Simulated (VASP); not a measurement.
# GaBi in VASP: one cell, several levels of theory, part 2 of 3

The system is GaBi in the zincblende structure, a generated structure that needn't be the ground state.

VASP 6.6.1, plane waves, PAW. The steps go on from the part before.

**4. LDA at this geometry**

File INCAR:

```
ENCUT = 520.000000
SIGMA = 0.020000
EDIFF = 1.00e-07
GGA = CA
PREC = Accurate
IBRION = -1
ISIF = 2
ISMEAR = -1
NBANDS = 21
NELM = 120
NSW = 0
LASPH = .TRUE.
LCHARG = .FALSE.
LWAVE = .FALSE.
LREAL = .FALSE.
```

File KPOINTS:

```
KPOINTS created by Atomic Simulation Environment
0
Gamma
8 8 8
0 0 0
```

File KPOINTS_OPT:

```
special points
6
Reciprocal
0.0000000000 0.0000000000 0.0000000000 1
0.5000000000 0.0000000000 0.5000000000 1
0.5000000000 0.2500000000 0.7500000000 1
0.3750000000 0.3750000000 0.7500000000 1
0.5000000000 0.5000000000 0.5000000000 1
0.6250000000 0.2500000000 0.6250000000 1
```

File POSCAR:

```
Ga Bi
 1.0000000000000000
    -0.0000000000000000    3.1789070328371611    3.1789070328371611
     3.1789070328371611    0.0000000000000000    3.1789070328371611
     3.1789070328371611    3.1789070328371611    0.0000000000000000
 Ga  Bi
   1   1
Cartesian
  0.0000000000000000 -0.0000000000000000 -0.0000000000000000
  1.5894535164185803  1.5894535164185803  1.5894535164185803
```

Potentials: the recommended LDA PAW datasets, 28 valence electrons in the neutral cell.

OSZICAR:

```text
N       E                     dE             d eps       ncg     rms          rms(c)
DAV:   1     0.222799610903E+03    0.22280E+03   -0.15010E+04  1255   0.188E+03
DAV:   2     0.133234280401E+02   -0.20948E+03   -0.20516E+03  1253   0.425E+02
DAV:   3    -0.747273259737E+01   -0.20796E+02   -0.20700E+02  1411   0.130E+02
DAV:   4    -0.810088578495E+01   -0.62815E+00   -0.62766E+00  1480   0.247E+01
DAV:   5    -0.812738950267E+01   -0.26504E-01   -0.26503E-01  1600   0.458E+00    0.179E+00
DAV:   6    -0.806858510452E+01    0.58804E-01   -0.55817E-02  1695   0.320E+00    0.100E+00
DAV:   7    -0.804262820229E+01    0.25957E-01   -0.36904E-02  1493   0.184E+00    0.153E-01
DAV:   8    -0.804268579721E+01   -0.57595E-04   -0.48350E-03  1398   0.751E-01    0.651E-02
DAV:   9    -0.804277297321E+01   -0.87176E-04   -0.24055E-04  1644   0.179E-01    0.181E-02
DAV:  10    -0.804278261957E+01   -0.96464E-05   -0.26225E-05  1598   0.554E-02    0.484E-03
DAV:  11    -0.804278301585E+01   -0.39627E-06   -0.38935E-06  1604   0.253E-02    0.157E-03
DAV:  12    -0.804278294987E+01    0.65979E-07   -0.55285E-07  1495   0.856E-03
   1 F= -.80427829E+01 E0= -.80421975E+01  d E =-.117097E-02
       N       E                     dE             ncg
DAV:   1     0.102750696870E+04   -0.50306E+04      260
DAV:   2    -0.175033285971E+03   -0.12025E+04      257
DAV:   3    -0.288543706553E+03   -0.11351E+03      292
DAV:   4    -0.291969124236E+03   -0.34254E+01      305
DAV:   5    -0.292136286711E+03   -0.16716E+00      371
DAV:   6    -0.292141480643E+03   -0.51939E-02      332
DAV:   7    -0.292141602625E+03   -0.12198E-03      366
DAV:   8    -0.292141605249E+03   -0.26237E-05      342
DAV:   9    -0.292141605302E+03   -0.53126E-07      233
```

From OUTCAR:

```text
k-points           NKPTS =     29   k-points in BZ     NKDIM =     29   number of bands    NBANDS=     21

   NELECT =      28.0000    total number of electrons

   dimension x,y,z NGX =    36 NGY =   36 NGZ =   36
   dimension x,y,z NGXF=    72 NGYF=   72 NGZF=   72

  energy-cutoff  :      520.00
  volume of cell :       64.25
      direct lattice vectors                 reciprocal lattice vectors
     0.000000000  3.178907033  3.178907033    -0.157286764  0.157286764  0.157286764
     3.178907033  0.000000000  3.178907033     0.157286764 -0.157286764  0.157286764
     3.178907033  3.178907033  0.000000000     0.157286764  0.157286764 -0.157286764

 k-points in reciprocal lattice and weights: KPOINTS created by Atomic Simulation Env
   0.00000000  0.00000000  0.00000000       0.002
   0.12500000  0.00000000  0.00000000       0.016
   0.25000000  0.00000000  0.00000000       0.016
   0.37500000  0.00000000  0.00000000       0.016
   0.50000000  0.00000000  0.00000000       0.008
   0.12500000  0.12500000  0.00000000       0.012
   0.25000000  0.12500000  0.00000000       0.047
   0.37500000  0.12500000  0.00000000       0.047
[... 21 more k-points ...]

 E-fermi :   4.0789

 k-point     1 :       0.0000    0.0000    0.0000
  band No.  band energies     occupation
      1     -18.3526      2.00000
      2     -18.3526      2.00000
      3     -18.3526      2.00000
      4     -18.3157      2.00000
      5     -18.3157      2.00000
      6     -10.9210      2.00000
      7     -10.9210      2.00000
      8     -10.9210      2.00000
      9     -10.8834      2.00000
     10     -10.8834      2.00000
     11      -7.9879      2.00000
     12       2.3537      2.00000
     13       4.3243      0.00001
     14       4.3243      0.00001
     15       4.3243      0.00001
     16       6.9842      0.00000
     17       6.9842      0.00000
     18       6.9842      0.00000
     19       9.1012      0.00000
     20      13.1210      0.00000
     21      13.1283      0.00000

 k-point     2 :       0.1250    0.0000    0.0000
  band No.  band energies     occupation
      1     -18.3525      2.00000
      2     -18.3515      2.00000
      3     -18.3515      2.00000
      4     -18.3155      2.00000
      5     -18.3155      2.00000
      6     -10.9269      2.00000
      7     -10.9195      2.00000
      8     -10.9195      2.00000
      9     -10.8838      2.00000
     10     -10.8838      2.00000
     11      -7.8590      2.00000
     12       1.3489      2.00000
     13       4.0832      0.89285
     14       4.0832      0.89285
     15       4.5321      0.00000
     16       7.3043      0.00000
     17       7.3043      0.00000
     18       7.3357      0.00000
     19      10.0148      0.00000
     20      12.0576      0.00000
     21      12.0576      0.00000

 k-point     3 :       0.2500    0.0000    0.0000
  band No.  band energies     occupation
      1     -18.3523      2.00000
      2     -18.3492      2.00000
      3     -18.3492      2.00000
      4     -18.3147      2.00000
      5     -18.3147      2.00000
      6     -10.9407      2.00000
      7     -10.9161      2.00000
      8     -10.9161      2.00000
      9     -10.8846      2.00000
     10     -10.8846      2.00000
     11      -7.5060      2.00000
     12      -0.2368      2.00000
     13       3.6512      2.00000
     14       3.6512      2.00000
     15       4.2827      0.00008
     16       7.8056      0.00000
     17       7.8056      0.00000
     18       8.7442      0.00000
     19      10.7471      0.00000
     20      11.8193      0.00000
     21      11.8193      0.00000

 k-point     4 :       0.3750    0.0000    0.0000
  band No.  band energies     occupation
      1     -18.3522      2.00000
      2     -18.3471      2.00000
      3     -18.3471      2.00000
      4     -18.3136      2.00000
      5     -18.3136      2.00000
      6     -10.9538      2.00000
      7     -10.9130      2.00000
      8     -10.9130      2.00000
      9     -10.8851      2.00000
     10     -10.8851      2.00000
     11      -7.0629      2.00000
     12      -1.5243      2.00000
     13       3.3260      2.00000
     14       3.3260      2.00000
     15       3.9805      1.98552
     16       7.9858      0.00000
     17       7.9858      0.00000
     18      10.3340      0.00000
     19      10.7715      0.00000
     20      12.6084      0.00000
     21      12.6084      0.00000

 k-point     5 :       0.5000    0.0000    0.0000
  band No.  band energies     occupation
      1     -18.3522      2.00000
      2     -18.3463      2.00000
      3     -18.3463      2.00000
      4     -18.3131      2.00000
      5     -18.3131      2.00000
      6     -10.9591      2.00000
      7     -10.9118      2.00000
      8     -10.9118      2.00000
      9     -10.8852      2.00000
     10     -10.8852      2.00000
     11      -6.8350      2.00000
     12      -2.0459      2.00000
     13       3.2098      2.00000
     14       3.2098      2.00000
     15       3.8685      1.99995
     16       7.9888      0.00000
     17       7.9888      0.00000
     18      10.1969      0.00000
     19      12.9231      0.00000
     20      13.0206      0.00000
     21      13.5815      0.00000

 k-point     6 :       0.1250    0.1250    0.0000
  band No.  band energies     occupation
      1     -18.3538      2.00000
      2     -18.3504      2.00000
      3     -18.3504      2.00000
      4     -18.3163      2.00000
      5     -18.3145      2.00000
      6     -10.9305      2.00000
      7     -10.9180      2.00000
      8     -10.9180      2.00000
      9     -10.8843      2.00000
     10     -10.8838      2.00000
     11      -7.8156      2.00000
     12       1.2009      2.00000
     13       3.6840      2.00000
     14       3.6840      2.00000
     15       5.3630      0.00000
     16       6.3632      0.00000
     17       7.8672      0.00000
     18       7.8672      0.00000
     19      10.2267      0.00000
     20      10.9792      0.00000
     21      13.2888      0.00000

[... the tables of k-points 7 to 29 left out ...]

  Total       -0.6646180     -0.6646180     -0.6646180     -0.0000000      0.0000000     -0.0000000
  in kB      -16.5736898    -16.5736898    -16.5736898     -0.0000000      0.0000000     -0.0000000
  external PRESSURE =     -16.5736898 kB  Pullay stress =       0.0000000 kB

 POSITION                                       TOTAL-FORCE (eV/Angst)
 -----------------------------------------------------------------------------------
      0.00000      0.00000      0.00000         0.000000      0.000000      0.000000
      1.58945      1.58945      1.58945        -0.000000     -0.000000     -0.000000
 -----------------------------------------------------------------------------------
    total drift:                                0.000000      0.000000      0.000000

  FREE ENERGIE OF THE ION-ELECTRON SYSTEM (eV)
  ---------------------------------------------------
  free  energy   TOTEN  =        -8.0427829499 eV

  energy  without entropy=       -8.0416119761  energy(sigma->0) =       -8.04219746
```

The levels at the points of KPOINTS_OPT are read from vasprun.xml.

Band energies at the special points (eV, zero at the top of v, the last band that the electrons fill by count):

```tsv
point	v−1	v	c	c+1
Γ	0.00	0.00	0.00	2.66
X	-2.45	-2.45	0.79	0.94
W	-3.17	-2.93	3.28	3.46
K	-3.40	-2.09	1.12	3.46
L	-1.11	-1.11	-0.46	3.66
U	-3.40	-2.09	1.12	3.46
```

At the LDA level the bands overlap by 0.46 eV: a metal or semimetal. Pressure: -1.66 GPa; the forces vanish within 0.01 eV/Å.

**5. PBEsol at this geometry**

Edit INCAR of step 4 so:

```diff
@@ -3,3 +3,3 @@
 EDIFF = 1.00e-07
-GGA = CA
+GGA = PS
 PREC = Accurate
```

KPOINTS is that of step 4.

KPOINTS_OPT is that of step 4.

POSCAR is that of step 4.

Potentials: the recommended PBE PAW datasets, 28 valence electrons in the neutral cell.

OSZICAR:

```text
N       E                     dE             d eps       ncg     rms          rms(c)
DAV:   1     0.221731572885E+03    0.22173E+03   -0.14987E+04  1255   0.188E+03
DAV:   2     0.136248628996E+02   -0.20811E+03   -0.20382E+03  1253   0.424E+02
DAV:   3    -0.696304839803E+01   -0.20588E+02   -0.20487E+02  1403   0.129E+02
DAV:   4    -0.758481276305E+01   -0.62176E+00   -0.62130E+00  1497   0.245E+01
DAV:   5    -0.760901422034E+01   -0.24201E-01   -0.24201E-01  1552   0.440E+00    0.183E+00
DAV:   6    -0.755940395588E+01    0.49610E-01   -0.67013E-02  1585   0.378E+00    0.103E+00
DAV:   7    -0.754044901118E+01    0.18955E-01   -0.35627E-02  1622   0.207E+00    0.184E-01
DAV:   8    -0.754069264175E+01   -0.24363E-03   -0.55338E-03  1388   0.818E-01    0.685E-02
DAV:   9    -0.754094344330E+01   -0.25080E-03   -0.40754E-04  1614   0.215E-01    0.238E-02
DAV:  10    -0.754099099809E+01   -0.47555E-04   -0.79175E-05  1421   0.752E-02    0.824E-03
DAV:  11    -0.754099158820E+01   -0.59012E-06   -0.96634E-06  1462   0.418E-02    0.198E-03
DAV:  12    -0.754099212673E+01   -0.53853E-06   -0.14857E-06  1420   0.109E-02    0.731E-04
DAV:  13    -0.754099213787E+01   -0.11139E-07   -0.26238E-07  1440   0.647E-03
   1 F= -.75409921E+01 E0= -.75403797E+01  d E =-.122486E-02
       N       E                     dE             ncg
DAV:   1     0.104630827395E+04   -0.50118E+04      260
DAV:   2    -0.147976602039E+03   -0.11943E+04      262
DAV:   3    -0.260332753869E+03   -0.11236E+03      292
DAV:   4    -0.263710529938E+03   -0.33778E+01      313
DAV:   5    -0.263864748380E+03   -0.15422E+00      358
DAV:   6    -0.263869948933E+03   -0.52006E-02      340
DAV:   7    -0.263870067972E+03   -0.11904E-03      353
DAV:   8    -0.263870070496E+03   -0.25241E-05      347
DAV:   9    -0.263870070543E+03   -0.46845E-07      220
```

From OUTCAR:

```text
k-points           NKPTS =     29   k-points in BZ     NKDIM =     29   number of bands    NBANDS=     21

   NELECT =      28.0000    total number of electrons

   dimension x,y,z NGX =    36 NGY =   36 NGZ =   36
   dimension x,y,z NGXF=    72 NGYF=   72 NGZF=   72

  energy-cutoff  :      520.00
  volume of cell :       64.25
      direct lattice vectors                 reciprocal lattice vectors
     0.000000000  3.178907033  3.178907033    -0.157286764  0.157286764  0.157286764
     3.178907033  0.000000000  3.178907033     0.157286764 -0.157286764  0.157286764
     3.178907033  3.178907033  0.000000000     0.157286764  0.157286764 -0.157286764

 k-points in reciprocal lattice and weights: KPOINTS created by Atomic Simulation Env
   0.00000000  0.00000000  0.00000000       0.002
   0.12500000  0.00000000  0.00000000       0.016
   0.25000000  0.00000000  0.00000000       0.016
   0.37500000  0.00000000  0.00000000       0.016
   0.50000000  0.00000000  0.00000000       0.008
   0.12500000  0.12500000  0.00000000       0.012
   0.25000000  0.12500000  0.00000000       0.047
   0.37500000  0.12500000  0.00000000       0.047
[... 21 more k-points ...]

 E-fermi :   4.1840

 k-point     1 :       0.0000    0.0000    0.0000
  band No.  band energies     occupation
      1     -18.2154      2.00000
      2     -18.2154      2.00000
      3     -18.2154      2.00000
      4     -18.1799      2.00000
      5     -18.1799      2.00000
      6     -10.6738      2.00000
      7     -10.6738      2.00000
      8     -10.6738      2.00000
      9     -10.6357      2.00000
     10     -10.6357      2.00000
     11      -7.8843      2.00000
     12       2.5218      2.00000
     13       4.4290      0.00001
     14       4.4290      0.00001
     15       4.4290      0.00001
     16       7.0974      0.00000
     17       7.0974      0.00000
     18       7.0974      0.00000
     19       9.2137      0.00000
     20      13.1778      0.00000
     21      13.2029      0.00000

 k-point     2 :       0.1250    0.0000    0.0000
  band No.  band energies     occupation
      1     -18.2154      2.00000
      2     -18.2144      2.00000
      3     -18.2144      2.00000
      4     -18.1796      2.00000
      5     -18.1796      2.00000
      6     -10.6801      2.00000
      7     -10.6723      2.00000
      8     -10.6723      2.00000
      9     -10.6361      2.00000
     10     -10.6361      2.00000
     11      -7.7550      2.00000
     12       1.4930      2.00000
     13       4.1875      0.91231
     14       4.1875      0.91228
     15       4.6591      0.00000
     16       7.4187      0.00000
     17       7.4187      0.00000
     18       7.4503      0.00000
     19      10.1311      0.00000
     20      12.1286      0.00000
     21      12.1286      0.00000

 k-point     3 :       0.2500    0.0000    0.0000
  band No.  band energies     occupation
      1     -18.2152      2.00000
      2     -18.2120      2.00000
      3     -18.2120      2.00000
      4     -18.1788      2.00000
      5     -18.1788      2.00000
      6     -10.6948      2.00000
      7     -10.6689      2.00000
      8     -10.6689      2.00000
      9     -10.6369      2.00000
     10     -10.6369      2.00000
     11      -7.4010      2.00000
     12      -0.1074      2.00000
     13       3.7548      2.00000
     14       3.7548      2.00000
     15       4.4153      0.00002
     16       7.9197      0.00000
     17       7.9197      0.00000
     18       8.8696      0.00000
     19      10.8550      0.00000
     20      11.8913      0.00000
     21      11.8913      0.00000

 k-point     4 :       0.3750    0.0000    0.0000
  band No.  band energies     occupation
      1     -18.2151      2.00000
      2     -18.2100      2.00000
      3     -18.2100      2.00000
      4     -18.1777      2.00000
      5     -18.1777      2.00000
      6     -10.7086      2.00000
      7     -10.6657      2.00000
      8     -10.6657      2.00000
      9     -10.6374      2.00000
     10     -10.6374      2.00000
     11      -6.9571      2.00000
     12      -1.4011      2.00000
     13       3.4291      2.00000
     14       3.4291      2.00000
     15       4.1134      1.94286
     16       8.0940      0.00000
     17       8.0940      0.00000
     18      10.4445      0.00000
     19      10.8966      0.00000
     20      12.6908      0.00000
     21      12.6908      0.00000

 k-point     5 :       0.5000    0.0000    0.0000
  band No.  band energies     occupation
      1     -18.2150      2.00000
      2     -18.2092      2.00000
      3     -18.2092      2.00000
      4     -18.1771      2.00000
      5     -18.1771      2.00000
      6     -10.7142      2.00000
      7     -10.6645      2.00000
      8     -10.6645      2.00000
      9     -10.6375      2.00000
     10     -10.6375      2.00000
     11      -6.7288      2.00000
     12      -1.9244      2.00000
     13       3.3129      2.00000
     14       3.3129      2.00000
     15       4.0015      1.99978
     16       8.0940      0.00000
     17       8.0940      0.00000
     18      10.2994      0.00000
     19      13.0773      0.00000
     20      13.1493      0.00000
     21      13.6775      0.00000

 k-point     6 :       0.1250    0.1250    0.0000
  band No.  band energies     occupation
      1     -18.2167      2.00000
      2     -18.2133      2.00000
      3     -18.2133      2.00000
      4     -18.1805      2.00000
      5     -18.1786      2.00000
      6     -10.6839      2.00000
      7     -10.6708      2.00000
      8     -10.6708      2.00000
      9     -10.6367      2.00000
     10     -10.6361      2.00000
     11      -7.7114      2.00000
     12       1.3460      2.00000
     13       3.7869      2.00000
     14       3.7869      2.00000
     15       5.4979      0.00000
     16       6.4688      0.00000
     17       7.9845      0.00000
     18       7.9845      0.00000
     19      10.3401      0.00000
     20      11.0562      0.00000
     21      13.3454      0.00000

[... the tables of k-points 7 to 29 left out ...]

  Total       -0.1708281     -0.1708281     -0.1708281      0.0000000      0.0000000      0.0000000
  in kB       -4.2599683     -4.2599683     -4.2599683      0.0000000      0.0000000      0.0000000
  external PRESSURE =      -4.2599683 kB  Pullay stress =       0.0000000 kB

 POSITION                                       TOTAL-FORCE (eV/Angst)
 -----------------------------------------------------------------------------------
      0.00000      0.00000      0.00000         0.000000      0.000000     -0.000000
      1.58945      1.58945      1.58945        -0.000000     -0.000000      0.000000
 -----------------------------------------------------------------------------------
    total drift:                                0.000001      0.000001      0.000001

  FREE ENERGIE OF THE ION-ELECTRON SYSTEM (eV)
  ---------------------------------------------------
  free  energy   TOTEN  =        -7.5409921379 eV

  energy  without entropy=       -7.5397672784  energy(sigma->0) =       -7.54037971
```

The levels at the points of KPOINTS_OPT are read from vasprun.xml.

Levels at the named points, in eV from the top of band v (v: the last filled band by count, c: the next):

```tsv
point	v−1	v	c	c+1
Γ	0.00	0.00	0.00	2.67
X	-2.46	-2.46	0.81	0.93
W	-3.18	-2.94	3.32	3.47
K	-3.41	-2.09	1.13	3.47
L	-1.12	-1.12	-0.43	3.66
U	-3.41	-2.09	1.13	3.47
```

At the PBEsol level the bands overlap by 0.43 eV: a metal or semimetal. The pressure is -0.43 GPa; the forces vanish within 0.01 eV/Å.

(Continued in part 3 of 3.)
